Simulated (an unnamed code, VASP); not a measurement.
# Two plane-wave programs on CsH

Contents of INCAR:

```
SYSTEM = CsH
PREC     = Accurate       ! precision mode
ENCUT    = 520            ! plane-wave cutoff, eV
EDIFF    = 1E-7           ! SCF threshold, eV
ISMEAR   = 0              ! smearing method
SIGMA    = 0.05           ! smearing width, eV
LREAL    = .FALSE.        ! projectors in reciprocal space
LASPH    = .TRUE.         ! aspherical terms in the spheres
NELM     = 100            ! most SCF steps
ALGO     = Normal         ! electronic algorithm
ISIF     = 2              ! what is computed and relaxed
LWAVE    = .FALSE.        ! write WAVECAR
LCHARG   = .TRUE.         ! write CHGCAR
GGA      = PE             ! functional
LELF     = .TRUE.         ! ELF
LVHAR    = .TRUE.       
NBANDS   = 12             ! bands
```

The input KPOINTS:

```
Automatic mesh
0
G
  4 4 4
  0 0 0
```

Contents of POSCAR:

```
CsH
1.0
    3.8611966061      0.0000000000      0.0000000000
    0.0000000000      3.8611966061      0.0000000000
    0.0000000000      0.0000000000      3.8611966061
Cs H
1 1
Direct
    0.0000000000      0.0000000000      0.0000000000
    0.5000000000      0.5000000000      0.5000000000
```

Input for the unnamed code:

```yaml
crystal:
  lattice:
    - [3.8611966061, 0.0, 0.0]
    - [0.0, 3.8611966061, 0.0]
    - [0.0, 0.0, 3.8611966061]
  atoms:
    - { symbol: Cs, position: [0.0, 0.0, 0.0] }
    - { symbol: H, position: [0.5, 0.5, 0.5] }
basis:
  ecutwfc: 420
kpoints:
  mp_grid: { grid: [4, 4, 4] }
hamiltonian:
  xc: pbe
scf:
  occupations: { method: gaussian, width: 0.05 }
output:
  forces: true
  stress: true
  eigenvalues: true
```

The cell comes from a database or a generator and needn't be the stable form of this composition.

Alike in both runs: task single point; functional PBE; k mesh 4 × 4 × 4; occupations gaussian, width 0.05 eV; no spin polarisation.

|  | VASP | unnamed code |
| --- | --- | --- |
| version | VASP 6.6.1 | unnamed code |
| potentials or method | VASP PAW PBE potentials, release 64 (Cs_sv, H) | scalar-relativistic, plane waves, PAW |
| plane-wave cutoff (eV) | 520 | 420 |
| valence electrons in the cell | 10 | 10 |

```tsv
	VASP	unnamed code	unnamed code less VASP
gap on the k mesh at the Fermi level (eV)	2.56	2.60	+0.034
least direct gap on the mesh (eV)	2.73	2.77	+0.033
pressure (GPa)	0.0	0.0	-0.03
```

With one functional, cell and mesh, what is left measures potentials, basis and numerics.

Caveats: spin-orbit coupling is left out, which moves the levels of the heavy elements. A k mesh can miss the band edges. As with any semilocal functional, this PBE gap is likely too small.
